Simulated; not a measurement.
The calculation used DFT PBE, scalar-relativistic, plane waves, PAW. All cells share a 420 eV cutoff and Γ-centred k meshes spaced at most about 0.3 Å⁻¹ (about 0.25 or finer for metals, 2π included). No spin polarisation in the final relaxations.

Temperature and zero-point effects are left out.

Two relaxed structures of ZrH2:

1. Space group F-43m (No. 216), cubic, a = 6.421 Å. Zr on its first site has 12 H at 2.62 Å and 6 Zr at 3.21 Å; around Zr on its second site lie 4 H at 1.85 Å, 6 Zr at 3.21 Å and 12 H at 3.21 Å; H is surrounded by 3 H at 1.52 Å, 1 Zr at 1.85 Å and 3 Zr at 2.62 Å.

2. Space group P4_2/mnm (No. 136), tetragonal, a = 4.204 Å, c = 3.464 Å. Zr is surrounded by 6 H at 1.97–2.00 Å; around H lie 3 Zr at 1.97–2.00 Å and 1 H at 2.01 Å.

Question: Which would you expect to be lower, and how large is the difference?

Answer: Cell 2 is lower, by 0.82 eV/atom. Cell 1 has space group F-43m (No. 216), 11.0 Å³/atom and no gap on its mesh; cell 2 has the rutile type, space group P4_2/mnm (No. 136), 10.2 Å³/atom and no gap. Counting H atoms around Zr (those within 1.25 times the shortest such distance or 1.15 times the sum of covalent radii, 1.27 where that leaves under three; a slash parts the counts of unlike sites), cell 1 has Zr 4/12 and cell 2 has Zr 6. The denser one is the lower, and pressure would at first widen the difference. Both come from invented guesses. The part of the Crystallography Open Database at hand lists ZrH2 in space group No. 139, which no cell shown has.

With hydrogen, zero-point motion can shift such differences by 10 meV/atom or more. Cells relaxed within their symmetry can be saddle points.

Timing: of two of the runs behind this (PBE cell relaxation; inputs of 6 atoms), the shorter needed 52 s of wall time and the longer 94 s, on one thread of Arm Neoverse N1. Launch command: `dft run input.yaml --threads 1 --pin off --max-ram 2560MiB --backend cpu --events-out ev --progress --plain --runs-dir out`. The hosts were shared, and the program was a development build.
